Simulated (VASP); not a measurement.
Here is a VASP 6.6.1 calculation.

INCAR

```
PREC = Accurate
ENCUT = 400
EDIFF = 1E-6
ISMEAR = 0
SIGMA = 0.01
LREAL = F
LASPH = T
NELM = 100
ALGO = Fast
ISIF = 2
LWAVE = F
LCHARG = F
GGA = RP
IVDW = 12
NBANDS = 15
ISYM = 0
```

File KPOINTS:

```
regular mesh
0
Gamma
  1 1 1
```

File POSCAR:

```
HO                                      
1.0
   12.9224456750      0.0000000000      0.0000000000
    0.0000000000     13.4224456750      0.0000000000
    0.0000000000      0.0000000000     13.9224456750
  O               H             
     2     2
Selective dynamics
Direct
     0.5001445393000026    0.5246140216000015    0.5468873717999969   F   F   F
     0.4997889863411583    0.4795034625592877    0.4499035220229276   T   T   T
     0.4987949417967575    0.4631006350165688    0.5844984192436611   T   T   T
     0.5011787403049618    0.5410023560519225    0.4122957710809450   T   T   T
```

Potentials or basis: VASP PAW PBE potentials, release 64 (O, H).

Command:

```bash
$ cat potpaw_PBE.64/O/POTCAR potpaw_PBE.64/H/POTCAR > POTCAR
$ mpirun -np 1 vasp_gam > vasp.out
```

Task: Estimate the largest force.

Result: 0.295 eV/Å.

Task: What does it give for the dispersion energy per atom?

Result: -0.030 eV.

Task: What does it give for the gap between the frontier levels?

Result: 4.05 eV.

Forces in eV/Å, atoms in the order of the input:
```
O    0.001  0.113  0.272
O   -0.001 -0.120 -0.268
H    0.000  0.003  0.003
H    0.000  0.004 -0.007
```

Caveat: the PAW data sets were made with another functional, which shifts forces and pressure a little.

Timing: the RPBE+D3(BJ) single point behind this (4 atoms in its input) took 69 s (wall time) on one MPI rank of Intel Xeon 6975P-C (Granite Rapids). The host was shared with other jobs.
